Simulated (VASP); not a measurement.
Here is a VASP 6.6.1 calculation.

The input INCAR:

```
ALGO = Normal
EDIFF = 1E-6
ENCUT = 520
GGA = CA
ISIF = 2
ISMEAR = 0
LASPH = True
LCHARG = True
LREAL = False
LVHAR = True
LWAVE = False
NELM = 80
PREC = Accurate
SIGMA = 0.02
```

Contents of KPOINTS:

```
k-points
0
Gamma
  8 6 7
```

Contents of POSCAR:

```
InP                                     
1.0
    4.0120019571      0.0000000000      0.0000000000
    0.0000000000      5.6738275800      0.0000000000
    0.0000000000      0.0000000000      4.2105164893
  In              P             
     2     2
Direct
     0.0000000000000000    0.0047321408571410    0.0000000000000000
     0.5000000000000000    0.5047321408571410    0.5000000000000000
     0.0000000000000000    0.2452678591428590    0.5000000000000000
     0.5000000000000000    0.7452678591428590    0.0000000000000000
```

Potentials or basis: VASP PAW LDA potentials, release 64 (In_d, P).

Run with:

```console
$ cat potpaw_LDA.64/In_d/POTCAR potpaw_LDA.64/P/POTCAR > POTCAR
$ mpirun -np 1 vasp_std > vasp.out
```

Task: Estimate the band gap on the k mesh.

Result: 0.59 eV.

Task: Predict the pressure.

Result: 2.4 GPa.

Task: Predict the largest force.

Result: 0.006 eV/Å.

Stress tensor (GPa, compression positive):
```
 4.25  0.00  0.00
 0.00  2.98  0.00
 0.00  0.00 -0.06
```

Caveat: spin-orbit coupling is left out, which moves the levels of the heavy elements; an odd mesh through Γ misses points on the zone boundary, where band edges often lie. As with any semilocal functional, this LDA gap is likely too small.

The VASP run behind this (4 atoms in its input) took 93 s (wall time) on one MPI rank of Intel Xeon Platinum 8488C (Sapphire Rapids). The host was shared with other jobs, which can slow a run.
